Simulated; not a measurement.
**LaCu2 (AlB2 type): zero-pressure volume and bulk modulus with revPBE + D4**

The task here is to estimate one member of a computed series from the others.

Computed with an electronic-structure code (DFT revPBE + D4, scalar-relativistic, plane waves, PAW, unless a step's input says otherwise).

2 further runs of the same task are left out: 1 that didn't finish, 1 set aside as unsound or not needed.

## Starting point

The structure is hexagonal, space group P6/mmm (No. 191). Conventional cell: a = 4.356 Å, b = 4.356 Å, c = 3.790 Å, α = 90.00°, β = 90.00°, γ = 120.00°. Around La (site symmetry 6/mmm) lie 12 Cu at 3.15 Å. Around Cu (site symmetry -6m2) lie 3 Cu at 2.51 Å.

Coordinates:

```cif
data_structure
_symmetry_space_group_name_H-M 'P 1'
_symmetry_Int_Tables_number 1
_cell_length_a 4.3555
_cell_length_b 4.3555
_cell_length_c 3.7903
_cell_angle_alpha 90.000
_cell_angle_beta 90.000
_cell_angle_gamma 120.000
_cell_volume 62.27
loop_
_atom_site_label
_atom_site_type_symbol
_atom_site_fract_x
_atom_site_fract_y
_atom_site_fract_z
_atom_site_occupancy
La1 La 0.00000 0.00000 0.00000 1
Cu1 Cu 0.33333 0.66667 0.50000 1
Cu2 Cu 0.66667 0.33333 0.50000 1
```

An earlier run on this cell at PBE gave 0.40 GPa at 20.757 Å³/atom (8×8×6 mesh), a metal on this mesh.

The first run:

Input file input.yaml:

```yaml
crystal:
  lattice:
    - [4.3555451627, 0.0, 0.0]
    - [-2.1777725813, 3.7720127583, 0.0]
    - [0.0, 0.0, 3.7903431952]
  atoms:
    - { symbol: La, position: [0.0, 0.0, 0.0] }
    - { symbol: Cu, position: [0.3333333333, 0.6666666667, 0.5] }
    - { symbol: Cu, position: [0.6666666667, 0.3333333333, 0.5] }
basis:
  ecutwfc: 420
  ecutrho_ratio: 4
kpoints:
  mp_grid: { grid: [8, 8, 6] }
hamiltonian:
  xc: revpbe
  dispersion: d4
scf:
  occupations: { method: gaussian, width: 0.05 }
output:
  forces: true
  stress: true
  eigenvalues: true
relax:
  f_tol: 0.02
  max_steps: 40
  cell: { stress_tol: 0.2, fix: [volume] }
```

Command:

```
> dft run input.yaml --threads 4 --pin off --max-ram 6144MiB --backend cpu --events-out ev --progress --plain --runs-dir out
```

Among the steps run: At the given cell; Stepping to 20.407 Å³/atom; Stepping to 19.931 Å³/atom; Volume × 0.98 of the new zero; Volume × 1.02 of the new zero; Volume × 0.96 of the new zero; Volume × 1.04 of the new zero.

One of the session's tables, all rows but one given; the rest of the session is left out.

It belongs to the step «Energy and pressure against volume». 

```
volume (Å³/atom)  energy (meV/atom)  pressure (GPa)
          19.133               7.58            3.14
          19.532               1.86            1.52
          19.931               0.00            0.06
          20.329                  ?               ?
          20.728               6.36           -2.50
```

Q: Estimate the row for volume (Å³/atom) = 20.329 from the others.

Worked estimate for «energy (meV/atom)». A straight line through the neighbours (19.931, 0.00) and (20.728, 6.36) gives 0.00 + (6.36 − 0.00) × (20.329 − 19.931) / (20.728 − 19.931) = 3.18; a parabola fitted to 3 rows on both sides gives 1.50.

The run gave: energy (meV/atom): 1.59; pressure (GPa): -1.31. In «energy (meV/atom)» the line misses by +1.59 and the parabola by -0.09.

Time and hardware: 8 of the runs behind this (inputs of 3 atoms) needed 4.4 to 13 s of wall time each (median 5.6 s), on 4 threads of Arm Neoverse V1. Of these: PBE fixed-volume relaxation, 13 s. The hosts were shared, so the times are rough. The program was a development build.
